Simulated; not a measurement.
Computed with DFT PBE, scalar-relativistic, plane waves, PAW. Several structures of TeO5 from a search were relaxed, and the powder pattern of one of them was computed from 10° to 70° in 2θ (λ = 1.5406 Å).

Cu Kα1 powder pattern (kinematic, no thermal factors).
| 2θ (°) | relative intensity |
| --- | --- |
| 21.74 | 100 |
| 30.67 | 53 |
| 31.19 | 66 |
| 37.48 | 4 |
| 38.34 | 4 |
| 44.31 | 43 |
| 49.53 | 34 |
| 50.22 | 22 |
| 54.21 | 6 |
| 55.18 | 20 |
| 55.50 | 12 |
| 63.88 | 9 |
| 65.04 | 14 |
| 67.76 | 9 |
| 68.90 | 12 |
| 69.46 | 8 |

**Question.** Which structure gives it?
A. Space group P-31m (No. 162), trigonal, a = 5.198 Å, c = 10.207 Å. Te has 6 O at 1.97 Å and 3 Te at 3.00 Å; O on a site of symmetry 3 has 1 O at 1.22 Å; O on a site of symmetry m is surrounded by 2 Te at 1.97 Å.
B. Space group P4/mmm (No. 123), tetragonal, a = 4.136 Å, c = 3.996 Å. Te is surrounded by 6 O at 2.00–2.07 Å; around O on a site of symmetry 4mm lies 1 O at 1.19 Å; O on a site of symmetry mmm has 2 Te at 2.07 Å; 1 more site not described.
C. Space group R-3m (No. 166), trigonal, a = 5.731 Å, c = 7.193 Å. Te is surrounded by 6 O at 2.04 Å; around O on a site of symmetry 3m lies 1 O at 1.18 Å; O on a site of symmetry 2/m is surrounded by 2 Te at 2.04 Å.

**Answer.** C. Its strongest line, at 2θ = 21.74°, has d = λ/(2 sin θ) = 4.085 Å and is the (1 0 1) reflection of the conventional R-3m cell with a = 5.731 Å, c = 7.193 Å. The others have their strongest lines at 17.4° (P-31m); 31.1° (P4/mmm). In energy it lies 334 meV/atom above the lowest of those shown.

These are computed cells and needn't be stable.

Time and hardware: 3 of the runs behind this (PBE cell relaxation; inputs of 6 to 12 atoms) needed 46 to 85 s of wall time each, on one thread of AMD EPYC 7R43 (Zen 3). Launch command: `dft run input.yaml --threads 1 --pin off --max-ram 2560MiB --backend cpu --events-out ev --progress --plain --runs-dir out`. The hosts were shared with other jobs. The program was a development build.
